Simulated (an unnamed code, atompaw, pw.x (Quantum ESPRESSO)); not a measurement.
**Equation-of-state test of one PAW (atompaw) potential (C)**

atompaw 4.2.0.5 input, output lines left out:

```
C 6
GGA-PBE scalarrelativistic loggrid 1500 logderivrange -3 5 201
2 2 0 0 0 0
2 1 2
0 0 0
c
v
v
2
2.85 2.15 2.55 1.45
y
-0.45
n
y
0.3
n
y
0.5
n
custom polynom vanderbiltortho gaussian
bessel
0.90
0.90
2.85
2.85
2.85
```

Atomic tests: cutoffs needed: 50 Ry and 70 Ry (the cutoffs (Ry, on a coarse ladder) from which the occupation-weighted sum of valence levels, in a spherical-Bessel basis at the reference potential, stays within 10 and 1 mRy of its value at 400 Ry); ghost test: no extra level below or beside the all-electron valence levels (s, p, d, f tested) (spherical-Bessel basis up to 400 Ry, 20 bohr box); lowest eigenvalue of the overlap operator: 0.94 (p channel).

Crystal test: fcc C in pw.x 7.5, no spin, 18³ k-points, Fermi–Dirac smearing 0.01 Ry, cutoffs 85/850 Ry. The reference is all-electron LAPW (unnamed code) with the same functional, mesh and smearing; V0 and B0 come from Birch–Murnaghan fits to the pressures at five volumes. Errors are pseudo minus all-electron; Δ is the rms difference of the E(V) curves that follow from these fits, minima aligned, over ±6 % about the mean V0. Mesh and smearing are coarse, so the numbers serve the comparison and aren't converged zero-temperature values; the lattice is a test structure that the element need not adopt.

```tsv
V (Å³/atom)	P all-electron (GPa)	P pseudo (GPa)
7.083	5.44	32.92
7.270	1.19	25.68
7.456	-2.58	19.30
7.642	-5.94	13.69
7.829	-8.92	8.73
```

All-electron: a0 = 3.083 Å (V0 = 7.33 Å³/atom), B0 = 151.8 GPa.

Pseudopotential: mean pressure error (GPa): +22.23. The pressure does not cross zero within the volumes sampled, so no fit is given. The largest radius (2.85 bohr) exceeds half the bond length (2.07 bohr), so the spheres overlap, which is one possible source of error among others. This is a poor potential for the solid.

Task: At the middle volume, how do free energy and pressure move when the wave cutoff is lowered (ecutrho held at 850 Ry)?

Result:

```tsv
cutoff (Ry)	shift of F (meV/atom)	shift of P (GPa)
38	+485.2	-29.80
51	+92.3	-9.76
68	+3.8	-0.93
```

The 8 pw.x runs together took about 80 s on one core of a shared server CPU.
